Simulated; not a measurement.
# In2O: from a guess to a relaxed structure

Computed with DFT PBE, scalar-relativistic, plane waves, PAW. Cutoff 420 eV, Gaussian smearing, Γ-centred meshes. Cell and atoms relax first on a coarse mesh and then on a finer one. In between, the cell is made exact in the group found at 0.06 Å. In metals the finer mesh still leaves noise of several meV/atom or more. The steps can't lower the symmetry of their start. No spin polarisation in the relaxation; trial moments died out in a coarse test.

A trial structure of In2O was built thus: ordered vacancies on the anion sites of zinc blende (R3m, No. 160) (occupants of the shared sites, in ratio, O: 1, vacant: 1). Its size is a rough estimate.

```
In O
1.0
     1.74240    1.00598    5.69067
    -1.74240    1.00598    5.69067
     0.00000   -2.01195    5.69067
In O
2 1
Cartesian
  0.0000 0.0000 0.0000
  0.0000 0.0000 8.5360
  0.0000 0.0000 6.4020
```

Formation energies are uncorrected and refer to the elements' standard structures at the same level (O₂ as a molecule).

Question: Where does the relaxation end?

Answer: The symmetry stays R3m (No. 160). The volume per atom grows by 6.5 %, from 19.9 to 21.2 Å³. The shortest distance goes from 2.13 Å (In–O) to 2.24 Å (In–O). The ratio c/a of the conventional cell changes by a factor of 1.16. The energy falls by about 0.16 eV/atom (the start's value is from the coarse mesh). Conventional cell: a = 3.383 Å, c = 19.286 Å. In on its first site has 3 O at 2.24 Å, 6 In at 3.38 Å, 3 In at 3.61 Å and 3 In at 3.92 Å; In on its second site has 1 O at 2.29 Å, 6 In at 3.38 Å, 3 In at 3.61 Å and 3 In at 3.92 Å; O is surrounded by 4 In at 2.24–2.29 Å.

```
CELL_PARAMETERS angstrom
1.69174 0.97673 6.42859
-1.69174 0.97673 6.42859
0.00000 -1.95346 6.42859
ATOMIC_POSITIONS crystal
In 0.99162 0.99162 0.99162
In 0.50109 0.50109 0.50109
O 0.38229 0.38229 0.38229
```

Question: How does it come out in energy, and is it a metal?

Answer: The formation energy is −0.71 eV/atom and the gap on the 18×18×18 mesh of the 3-atom cell is 0 eV (the bands overlap slightly).

Whether it is stable depends on the other phases of the system, which aren't compared here.

The last run used Gaussian smearing of 0.10 eV. The zero gap may come from the functional, which often closes small gaps, or the cell may be a true semimetal. A structure relaxed within its symmetry needn't be a true minimum. In all, the 3 runs took 28 min on 1 thread of Arm Neoverse N1, with other jobs on the host.
